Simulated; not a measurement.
MgSe in the zincblende structure, relaxed with r2SCAN in a plane-wave code. The symmetry is F-43m (No. 216, cubic); a = 5.947 Å in the conventional setting, 26.29 Å³ an atom. Around Mg lie 4 Se at 2.58 Å; around Se lie 4 Mg at 2.58 Å.

The axes x, y and z are those of this cell:
```xyz
2
Lattice="0.0000 2.9735 2.9735 2.9735 0.0000 2.9735 2.9735 2.9735 0.0000" Properties=species:S:1:pos:R:3 pbc="T T T"
Mg    0.0000    0.0000    0.0000
Se    1.4868    1.4868    1.4868
```

Unstrained: The PBE gap is direct at Γ: 2.647 eV. The r2SCAN gap is direct at Γ: 3.334 eV. With HSE06 the gap is 3.620 eV and direct, at Γ. Meshes: PBE 8×8×8, r2SCAN 8×8×8, HSE06 6×6×6. Strains are changes of length per length, and xy shears are angles. After each strain the atoms were relaxed again with r2SCAN within the symmetry that the strain leaves, so tilts or polar shifts that break it weren't tested; points keep the names that they have in the unstrained zone. Note: simulated data, non-magnetic, for a generated structure that need not be the stable one.

**Question.** One strain changed the r2SCAN stress by xx -4.57, yy -4.57, zz -4.57 GPa (compression positive) and the gap by -0.480 eV (PBE), -0.520 eV (r2SCAN), -0.528 eV (HSE06). Which kind of strain was it, and roughly how large?

**Answer.** Isotropic +3.97 % on every length. The pattern of the stress gives the kind; the size needs the stiffness, so it is an estimate.

**Question.** Estimate what uniaxial +2.15 % along [111], other directions held does to the gap.

**Answer.** PBE: the gap goes from 2.647 to 2.508 eV (-0.139 eV); with r2SCAN the top three valence levels at Γ, degenerate before, become 2+1 from the top over 127 meV. r2SCAN: the gap goes from 3.334 to 3.185 eV (-0.149 eV). HSE06: the gap goes from 3.620 to 3.470 eV (-0.150 eV). The r2SCAN energy rises by 3.2 meV an atom.

**Question.** One strain changed the r2SCAN stress by xx +0.01, yy +0.01, zz -0.03, xy +0.94 GPa (compression positive) and the gap by -0.123 eV (PBE), -0.128 eV (r2SCAN), -0.128 eV (HSE06). Which kind of strain was it, and roughly how large?

**Answer.** Xy shear, engineering strain (angle) -3.57 %. The pattern of the stress gives the kind; the size needs the stiffness, so it is an estimate.

The runs are scalar-relativistic, without spin-orbit coupling.

The meshes of the hybrids are coarse, so their gaps aren't converged to the digits shown.

The splittings at Γ are without spin-orbit coupling, which regroups them where it is of like size or larger.

Wall time of the runs with 2 atoms in the input: PBE single point (4 runs), 1.1 to 2.5 s each; r2SCAN single point (4 runs), 2.5 to 6.1 s each; HSE06 single point (4 runs), 30 to 42 s each. They ran on 4 threads of Arm Neoverse V1 (where recorded). This isn't a like-for-like benchmark. Some hosts were shared with other jobs. The program was a development build.
